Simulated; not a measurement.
Ionic part of the dielectric constant of La3YO6, mode by mode

All numbers below come from DFT PBE, scalar-relativistic, plane waves, PAW. Cutoff 420 eV, 6×6×6 k-points (Γ-centred), fixed occupations. No spin polarisation. Phonons by linear response, acoustic sum rule imposed.

Space group R3 (No. 146), trigonal, a = 6.140 Å, c = 15.614 Å. La on its first site has 3 O at 2.38 Å, 3 O at 2.52 Å, 4 La at 3.51–3.67 Å, 3 La at 3.93 Å, 6 O at 4.08–4.14 Å, 1 La at 4.26 Å and 6 Y at 4.34–4.46 Å; La on its second site is surrounded by 3 O at 2.39 Å, 3 O at 2.54 Å, 1 La at 3.51 Å and 3 Y at 3.63 Å; around La on its third site lie 6 O at 2.41–2.53 Å, 1 Y at 3.44 Å, 3 La at 3.67 Å, 6 O at 3.95–4.01 Å and 3 Y at 3.96 Å; Y is surrounded by 6 O at 2.28–2.35 Å, 4 La at 3.44–3.63 Å, 3 La at 3.96 Å, 6 O at 4.21–4.26 Å and 7 La at 4.34–4.46 Å; O on its first site has 1 Y at 2.28 Å and 3 La at 2.41–2.54 Å; O on its second site is surrounded by 1 Y at 2.35 Å and 3 La at 2.38–2.53 Å.

It was reached by relaxing an invented guess, and it needn't be the stable form of this composition.

The primitive cell has V = 169.90 Å³ and ε∞,yy = 4.496. Each polar mode adds Δε = (4.92064×10⁷/V)·S/ν² along y, with S its oscillator strength in e²/amu, ν in cm⁻¹ and V in Å³.

Q: From these modes, find each Δε and ε0,yy.
| ν (cm⁻¹) | S_yy (e²/amu) |
| --- | --- |
| 132.86 | 0.01262 |
| 150.00 | 0.06176 |
| 187.79 | 0.3788 |
| 220.57 | 0.00691 |
| 230.55 | 1.725 |
| 275.20 | 1.116 |
| 326.42 | 0.1492 |
| 355.67 | 0.1058 |
| 370.46 | 0.00165 |

A:
| ν (cm⁻¹) | Δε |
| --- | --- |
| 132.86 | 0.21 |
| 150.00 | 0.79 |
| 187.79 | 3.11 |
| 220.57 | 0.04 |
| 230.55 | 9.40 |
| 275.20 | 4.27 |
| 326.42 | 0.41 |
| 355.67 | 0.24 |
| 370.46 | 0.00 |

The sum is 18.47, so ε0,yy = 22.97; the run's tensor has 22.97.

Q: Where do the longitudinal modes lie for a wave vector along y?

A: At 133.25, 151.63, 194.16, 220.61, 258.00, 322.56, 352.36, 370.41, 541.59 cm⁻¹. The Lyddane–Sachs–Teller product Π(ν_LO/ν_TO)² = 5.11 agrees with ε0/ε∞ = 5.11.

Time and hardware: a run of the PBE phonon calculation behind this took 7.1 min of wall time on 4 threads of Intel Xeon 6975P-C (Granite Rapids), with a peak memory of 4.3 GiB. Launch command: `dft run input.yaml --threads 4 --pin off --max-ram 8192MiB --backend cpu --events-out ev --progress --plain --runs-dir out`. The host was shared, and the program was a development build.
